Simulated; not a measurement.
Method: HSE06, no spin polarisation; PAW, plane waves to 420 eV, 2×2×1 Γ-centred mesh, gaussian occupations (width 0.1967 eV), atoms fixed.

Computed maps in the lattice plane spanned by a (left to right, 5.25 Å, 16 points from zero) and b (bottom to top, 5.21 Å, 16 points from zero), 90° apart, at height 0.985 along c. The fields are smooth PAW ones with compensation charges, not the true ones near nuclei.

Valence density. Digits on a logarithmic scale: 0 up to 0.03 e/Å³, each further digit a factor of 1.6, 9 from 1.3 e/Å³ up:
```
9983322222222349
6643322222222234
3333222222222223
2222233333322222
2222233444332222
2222234899533222
2222236999843222
2222236999943222
2222234999633222
2222233454332222
3332222333222223
3333222222222233
4433322222222233
9953322222222336
9994322222222359
9994322222222359
```

ELF. Ten even steps from '0' (0.04) to '9' (0.62):
```
6640588766677205
2201898877888500
0027999988999851
5679998534799986
6678971000059876
5567720465107865
4457602645505765
4457602635504765
5567710566206865
6778850010038876
8889985101378888
5579998766788986
0005997766678730
5510787655677402
4550487655677106
2460387655677016
```

Q: The cell is RbMgTl. Which atoms lie within 0.2 Å of this plane, and where (fractions of a and b)?

A: Mg at (0.02, 0.01), Mg at (0.51, 0.52). The whole cell:
```
CELL_PARAMETERS angstrom
5.24580 0.00114 0.02816
0.00114 5.20547 -0.02526
0.04623 -0.04147 8.33658
ATOMIC_POSITIONS crystal
Mg 0.02240 0.01319 0.98451
Mg 0.51222 0.52401 0.97581
Rb 0.52688 0.06246 0.61784
Rb 0.01211 0.50872 0.39253
Tl 0.50276 0.99647 0.22750
Tl 0.00424 0.46884 0.76207
```

Origin: a cell with some sites substituted, so it need not be a known compound. Caveats: hybrid functional on a coarse k mesh; atoms or cell far from equilibrium; wide smearing.

The run behind this (6 atoms in its input) needed 68 s of wall time on 2 threads (processor not recorded). The program was a development build.
